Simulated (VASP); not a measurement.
# AlN: optical spectrum of independent particles, by functional

AlN, P6_3mc (no. 186), 4 atoms in the cell.

| Functional | ε at zero frequency, electronic | Refractive index at 633 nm | Refractive index at 1064 nm | Direct gap on the mesh (eV) | Time (s) |
|---|---|---|---|---|---|
| PBE | 4.61 | 2.20 | 2.16 | 4.22 | 13 |
| LDA | 4.70 | 2.22 | 2.18 | 4.25 | 8.5 |
| PBEsol | 4.71 | 2.22 | 2.19 | 4.15 | 9.5 |
| r2SCAN | 4.15 | 2.07 | 2.05 | 4.90 | 52 |
| TB-mBJ | 3.77 | 1.97 | 1.95 | 5.38 | 56 |
| TPSS | 4.56 | 2.18 | 2.15 | 4.23 | 40 |

Limits: The 10×10×6 mesh is coarse for a spectrum: peaks stand apart that a denser mesh merges; the pull between electron and hole is left out; rows 1, 2, 3, 4, 6: the onset follows the functional's gap, which semilocal functionals usually make too small; ε and the spectrum are means over the tensor's diagonal, which can differ by direction here.

## Input of the first row

INCAR:
```
SYSTEM = AlN
ALGO = Normal
CSHIFT = 0.1
EDIFF = 1E-7
ENCUT = 460
GGA = PE
ISMEAR = 0
KPAR = 4
LASPH = .True.
LCHARG = .False.
LOPTICS = .True.
LWAVE = .True.
NBANDS = 32
NEDOS = 2000
PREC = Accurate
SIGMA = 0.02
```

KPOINTS:
```
k-points
0
Gamma
  10 10 6
```

POSCAR:
```
AlN
1.0
    3.1130000000      0.0000000000      0.0000000000
   -1.5565000000      2.6959370820      0.0000000000
    0.0000000000      0.0000000000      4.9810000000
Al N
2 2
Direct
    0.6666666667      0.3333333333      0.5000000000
    0.3333333333      0.6666666667      0.0000000000
    0.6666666667      0.3333333333      0.8800000000
    0.3333333333      0.6666666667      0.3800000000
```

Commands:
```
cat potpaw_PBE.64/Al/POTCAR potpaw_PBE.64/N/POTCAR > POTCAR
mpirun -np 4 vasp_std > vasp.out
```

Changes of the last row against the first:
```
- GGA = PE
+ METAGGA = TPSS
+ LMIXTAU = True
```

VASP 6.6.1 took 13 s on 4 cores (Intel Xeon 6975P-C (Granite Rapids)), a shared host.
